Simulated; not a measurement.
# Vibrational response of Cu₃SbSe₄

The calculation used an electronic-structure code, DFT PBE, scalar-relativistic, plane waves, PAW. Cutoff 420 eV, 6×6×6 k-points (Γ-centred), Gaussian smearing of 0.10 eV. No spin polarisation. Phonons by linear response, acoustic sum rule imposed.

Equilibrium structure at this level:
```yaml
crystal:
  lattice:
    - [5.71970, 0.00000, 0.00000]
    - [0.00000, 5.71970, 0.00000]
    - [0.00000, 0.00000, 5.71970]
  atoms:
    - { symbol: Cu, position: [0.00000, 0.00000, 0.50000] }
    - { symbol: Cu, position: [0.00000, 0.50000, 0.00000] }
    - { symbol: Cu, position: [0.50000, 0.00000, 0.00000] }
    - { symbol: Sb, position: [0.50000, 0.50000, 0.50000] }
    - { symbol: Se, position: [0.76821, 0.76821, 0.23179] }
    - { symbol: Se, position: [0.76821, 0.23179, 0.76821] }
    - { symbol: Se, position: [0.23179, 0.76821, 0.76821] }
    - { symbol: Se, position: [0.23179, 0.23179, 0.23179] }
```

It was reached by relaxing an invented guess, and it needn't be the stable form of this composition. In a metal, frequencies depend on the k mesh and the smearing, soft modes most. Spin–orbit coupling is left out, which matters for heavy elements. A semilocal functional can close a gap that the real compound has.

Problem. Is this structure stable against zone-centre distortions?

Solution. Yes, at Γ: no optical mode is imaginary. Strains and other wave vectors aren't tested by this run.

Problem. List the optical modes at Γ (i marks imaginary ones).

Solution.
```tsv
frequency (THz)	degeneracy
1.64	3
1.78	3
4.26	3
5.01	1
5.20	3
5.28	2
5.52	3
5.54	3
```

The PBE phonon run behind this took 5.2 min of wall time on 3 threads of Intel Xeon Platinum 8375C (Ice Lake), with a peak memory of 4.8 GiB. The command was `dft run input.yaml --threads 3 --pin off --max-ram 7680MiB --backend cpu --events-out ev --progress --plain --runs-dir out`. The host was shared with other jobs. The program was a development build.
